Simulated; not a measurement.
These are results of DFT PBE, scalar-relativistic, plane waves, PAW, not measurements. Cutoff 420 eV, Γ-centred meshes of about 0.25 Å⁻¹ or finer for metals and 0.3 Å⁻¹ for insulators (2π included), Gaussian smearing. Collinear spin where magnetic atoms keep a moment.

Structures of Ta₂MnSb₂O, relaxed with PBE:

A. (ferromagnetic moments up to 4.7 μB)

```
Ta Mn Sb O
1.0
     4.10248    0.00000    0.00000
     0.00000    4.10248    0.00000
     0.00000    0.00000    7.85660
Ta Mn Sb O
2 1 2 1
Direct
  0.50000 0.00000 0.50000
  0.00000 0.50000 0.50000
  0.00000 0.00000 0.00000
  0.50000 0.50000 0.77618
  0.50000 0.50000 0.22382
  0.00000 0.00000 0.50000
```

B. (ferromagnetic moments up to 3.5 μB)

```
Ta Mn Sb O
1.0
     3.51739    0.00000    0.00000
    -1.75869    3.04614    0.00000
     0.00000    0.00000   10.06723
Ta Mn Sb O
2 1 2 1
Direct
  0.66667 0.33333 0.90453
  0.33333 0.66667 0.09547
  0.00000 0.00000 0.50000
  0.33333 0.66667 0.68529
  0.66667 0.33333 0.31471
  0.00000 0.00000 0.00000
```

With PBE the energies per atom relative to A are: B +29 meV.

Question: Does r2SCAN, as single points on these cells at 500 eV, keep the order?

Answer: The order stays A < B.

```json
{"cell": "A", "group": "P4/mmm", "coarse PBE screen (meV/atom, to 10)": "0", "PBE, fine mesh (meV/atom)": "0", "r2SCAN at the PBE cell (meV/atom)": "0", "r2SCAN pressure (GPa)": "-1.0", "gap PBE (eV)": "0.00", "gap r2SCAN (eV)": "0.00"}
{"cell": "B", "group": "P-3m1", "coarse PBE screen (meV/atom, to 10)": "-30", "PBE, fine mesh (meV/atom)": "29", "r2SCAN at the PBE cell (meV/atom)": "94", "r2SCAN pressure (GPa)": "-0.5", "gap PBE (eV)": "0.00", "gap r2SCAN (eV)": "0.00"}
```

Energies count from A, gaps are read on the mesh, and pressure is positive in compression.

For metals, differences of a few meV/atom aren't resolved. Spin–orbit coupling, which can matter for Sb and Ta, is left out. No Hubbard U is applied to the 3d shell of Mn. Cells relaxed within their symmetry can be saddle points.

Wall time of the runs with 6 atoms in the input, where recorded: r2SCAN single point (2 runs), 4.5 to 6.1 min each; PBE cell relaxation (2 runs), 8.1 to 12 min each. They ran on one thread of Arm Neoverse N1. Launch command: `dft run input.yaml --threads 1 --pin off --max-ram 2560MiB --backend cpu --events-out ev --progress --plain --runs-dir out`. This isn't a like-for-like benchmark. The hosts were shared, and the program was a development build.
